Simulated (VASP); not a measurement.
# Settings for AsH₃: nudged elastic band

AsH₃, molecule in box, 4 atoms in the cell. RPBE, nudged elastic band; PAW potentials As, H (PBE set). VASP 6.6.1.

Wanted: barrier within 0.02 eV.

Path: AsH3 inversion; Moving images: 3.

The series start from Cutoff ENCUT (eV): 250; SCF threshold EDIFF (eV): 1e-5; PREC: Normal; LREAL: no. Each series keeps the choices made before it, and each single choice may use up half of a tolerance. Times cover all steps of a run.

## Cutoff ENCUT (eV)

| Cutoff ENCUT (eV) | Barrier (eV) | Time (s) |
|---|---|---|
| 200 | 1.812 | 21 |
| 250 | 1.831 | 22 |
| 300 | 1.832 | 22 |
| 350 | 1.831 | 26 |
| 400 (reference) | 1.833 | 32 |

## SCF threshold EDIFF (eV)

| SCF threshold EDIFF (eV) | Barrier (eV) | Time (s) |
|---|---|---|
| 0.001 | 1.830 | 14 |
| 0.0001 | 1.831 | 15 |
| 1e-5 | 1.831 | 22 |
| 1e-6 (reference) | 1.831 | 23 |

## PREC

| PREC | Barrier (eV) | Time (s) |
|---|---|---|
| Normal | 1.830 | 14 |
| Accurate | 1.830 | 21 |

## LREAL

| LREAL | Barrier (eV) | Time (s) |
|---|---|---|
| no | 1.830 | 14 |
| Auto | 1.830 | 13 |

## Question

The rows run from the loosest to the tightest (no order: PREC, LREAL). For each series: choose the loosest value from which every tighter one stays within half of the tolerance; where there is no order, keep the first row unless others stay within half of the tolerance and take at least 30 % less time, and then take the fastest.

## Answer

- Cutoff ENCUT (eV): 250
- SCF threshold EDIFF (eV): 0.001
- PREC: Normal
- LREAL: no

## All choices together

| Input | Barrier (eV) | Time (s) |
|---|---|---|
| chosen settings | 1.830 | 14 |
| reference settings throughout | 1.833 | 38 |

The tolerance is met.

## The input

INCAR.step1:
```
SYSTEM = AsH3
PREC = Normal
ENCUT = 250
EDIFF = 0.001
ISMEAR = 0
SIGMA = 0.01
ISYM = 0
LREAL = .False.
LASPH = .True.
NELM = 100
ALGO = Normal
LWAVE = .False.
LCHARG = .False.
GGA = RP
IBRION = 2
NSW = 100
ISIF = 2
EDIFFG = -0.02
POTIM = 0.5
```

INCAR.step3, as INCAR.step1 but for:
```
- IBRION = 2
- NSW = 100
- ISIF = 2
- EDIFFG = -0.02
- POTIM = 0.5
+ IBRION = 1
+ POTIM = 0.3
+ NSW = 200
+ EDIFFG = -0.05
+ SPRING = -5
+ IMAGES = 3
```

KPOINTS:
```
k-points
0
Gamma
  1 1 1
```

00/POSCAR:
```
AsH3
1.0
    9.0000000000      0.0000000000      0.0000000000
    0.0000000000      9.5000000000      0.0000000000
    0.0000000000      0.0000000000      9.0000000000
As H
1 3
Direct
    0.4581454329      0.4999999814      0.5732078592
    0.5994046807      0.4999999915      0.4755985489
    0.3874999303      0.6159055559      0.4755967741
    0.3874999560      0.3840944712      0.4755968178
```

01/POSCAR:
```
AsH3
1.0
    9.0000000000      0.0000000000      0.0000000000
    0.0000000000      9.5000000000      0.0000000000
    0.0000000000      0.0000000000      9.0000000000
As H
1 3
Direct
    0.4581409825      0.4999999917      0.5385371108
    0.6148991110      0.4999999958      0.4871547383
    0.3797549472      0.6286156055      0.4871540648
    0.3797549593      0.3713844070      0.4871540862
```

02/POSCAR:
```
AsH3
1.0
    9.0000000000      0.0000000000      0.0000000000
    0.0000000000      9.5000000000      0.0000000000
    0.0000000000      0.0000000000      9.0000000000
As H
1 3
Direct
    0.4581375000      0.5000000000      0.5000000000
    0.6255875000      0.5000000000      0.5000000000
    0.3744125000      0.6373835352      0.5000000000
    0.3744125000      0.3626164648      0.5000000000
```

03/POSCAR:
```
AsH3
1.0
    9.0000000000      0.0000000000      0.0000000000
    0.0000000000      9.5000000000      0.0000000000
    0.0000000000      0.0000000000      9.0000000000
As H
1 3
Direct
    0.4581409508      0.4999999992      0.4614610488
    0.6148996077      0.4999999998      0.5128459442
    0.3797547216      0.6286160035      0.5128465002
    0.3797547200      0.3713839975      0.5128465068
```

04/POSCAR:
```
AsH3
1.0
    9.0000000000      0.0000000000      0.0000000000
    0.0000000000      9.5000000000      0.0000000000
    0.0000000000      0.0000000000      9.0000000000
As H
1 3
Direct
    0.4581453745      0.4999999976      0.4267884957
    0.5994052803      0.4999999995      0.5244028031
    0.3874996739      0.6159060306      0.5244043442
    0.3874996713      0.3840939722      0.5244043570
```

POSCAR.step1:
```
AsH3
1.0
    9.0000000000      0.0000000000      0.0000000000
    0.0000000000      9.5000000000      0.0000000000
    0.0000000000      0.0000000000      9.0000000000
As H
1 3
Direct
    0.4581375000      0.5000000000      0.5716593143
    0.5987469208      0.5000000000      0.4761135619
    0.3878327896      0.6153623130      0.4761135619
    0.3878327896      0.3846376870      0.4761135619
```

POSCAR.step2:
```
AsH3
1.0
    9.0000000000      0.0000000000      0.0000000000
    0.0000000000      9.5000000000      0.0000000000
    0.0000000000      0.0000000000      9.0000000000
As H
1 3
Direct
    0.4581375000      0.5000000000      0.4283406857
    0.5987469208      0.5000000000      0.5238864381
    0.3878327896      0.6153623130      0.5238864381
    0.3878327896      0.3846376870      0.5238864381
```

Commands (each step's output is kept before the next begins):
```
cat potpaw_PBE.64/As/POTCAR potpaw_PBE.64/H/POTCAR > POTCAR
cp INCAR.step1 INCAR
cp POSCAR.step1 POSCAR
mpirun -np 2 vasp_gam > vasp.out
cp POSCAR.step2 POSCAR
mpirun -np 2 vasp_gam > vasp.out
# 00 and 04 hold the relaxed ends, the second shifted as a whole so that the mean position stays; the images between are interpolated (pair-distance (IDPP), through a guessed midpoint)
cp INCAR.step3 INCAR
mpirun -np 3 vasp_gam > vasp.out
```

The chosen input took VASP 6.6.1 14 s on up to 3 cores (AMD EPYC 9R45 (Zen 5)), a shared host.
